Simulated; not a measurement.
# Two states of CrF3

```yaml
crystal:
  lattice:
    - [5.61567, 0.00000, 0.00000]
    - [-2.37221, 4.58429, 0.00000]
    - [-2.37221, 1.67838, 4.26601]
  atoms:
    - { symbol: F, position: [0.75000, 0.62000, 0.25000] }
    - { symbol: F, position: [0.75000, 0.88000, 0.62000] }
    - { symbol: F, position: [0.75000, 0.25000, 0.88000] }
    - { symbol: F, position: [0.25000, 0.38000, 0.75000] }
    - { symbol: F, position: [0.25000, 0.12000, 0.38000] }
    - { symbol: F, position: [0.25000, 0.75000, 0.12000] }
    - { symbol: Cr, position: [0.00000, 0.00000, 0.00000] }
    - { symbol: Cr, position: [0.50000, 0.50000, 0.50000] }
```

Single point with r2SCAN. Cutoff 500 eV, PAW datasets, 5×5×5 Γ-centred k mesh, fermi-dirac filling (width 0.1 eV).

State A: Cr7 up, Cr8 up (collinear spin). State B: Cr7 up, Cr8 down (collinear spin).

Question: Which state is lower, and how do they differ?

Answer: They are level within 1 meV an atom.

| state | free energy (meV/atom) | largest moment in a small sphere (μB) | net moment (μB/cell) | gap on mesh (eV) | pressure (GPa) | largest force (eV/Å) |
| --- | --- | --- | --- | --- | --- | --- |
| A | 0.0 | 2.54 | 6.00 | 2.11 | -17.0 | 0.82 |
| B | 0.7 | 2.51 | 0.00 | 2.77 | -17.2 | 0.85 |

Origin: a known structure type with other elements, at an estimated volume, so it need not be a known compound. Caveats: atoms or cell far from equilibrium; an odd or shifted mesh can miss the band edges, so this level's true gap may be smaller.

Of two timed runs behind this (inputs of 8 atoms), the shorter took 4.6 min of wall time and the longer 7.8 min, on one thread (processor not recorded). The program was a development build.
